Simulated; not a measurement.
What DFT gives for MgAu

```
CELL_PARAMETERS angstrom
-0.00426 2.40044 2.40454
2.41837 -0.00419 2.40447
2.42643 2.40843 -0.01225
ATOMIC_POSITIONS crystal
Mg 0.05052 0.97974 0.96130
Au 0.49001 0.49421 0.49484
```

Method: PBEsol, collinear spin; PAW, plane waves to 420 eV, 6×6×6 (shifted by 0, 0, 0.5 steps) mesh, gaussian occupations (width 0.1389 eV), atoms fixed.

The state carries no moments; the state need not be the lowest.

Question: Which atom feels the largest force, and which way?

Answer: The largest is on Au2 (and as large on other atoms): 2.09 eV/Å, components (-1.36, 0.77, 1.39). It makes 128° with the line to a nearest neighbour, Mg1 at 2.30 Å.

Question: Give the Bader charges.

Answer: Bader charges in e: Mg +1.54, Au -1.54. In the mean Mg gives up most and Au takes most.

Question: What happens at the Fermi level?

Answer: It is a metal, with about 0.51 states/eV a cell as the mean within 0.25 eV of the Fermi level.

Question: What does the stress say?

Answer: The pressure is 56.7 GPa (compression positive), so with the atoms held at these fractions the cell would first expand; the forces are large, so a full relaxation may end otherwise. The principal stresses 53.4, 57.4, 59.4 GPa differ, so its shape would change too.

Question: What do density and ELF say about some of the short contacts?

Answer: Mg–Au at 2.30 Å: least valence density 0.35 e/Å³ and ELF 0.10 there. Both are smooth PAW fields, read partly inside the augmentation spheres.

Question: What is the formation energy?

Answer: 0.52 eV an atom against the elements' usual phases (free molecules for gases, crystals otherwise, with no correction for O₂ or N₂), so at this geometry it isn't bound against them. Relaxing would lower it.

Origin: a known structure type with other elements, at an estimated volume, so it need not be a known compound. Caveats: the input typed no starting moments; the k mesh is coarse if the cell is a metal; atoms or cell far from equilibrium.

The run behind this (2 atoms in its input) needed 22 s on one thread (processor not recorded). The program was a development build.
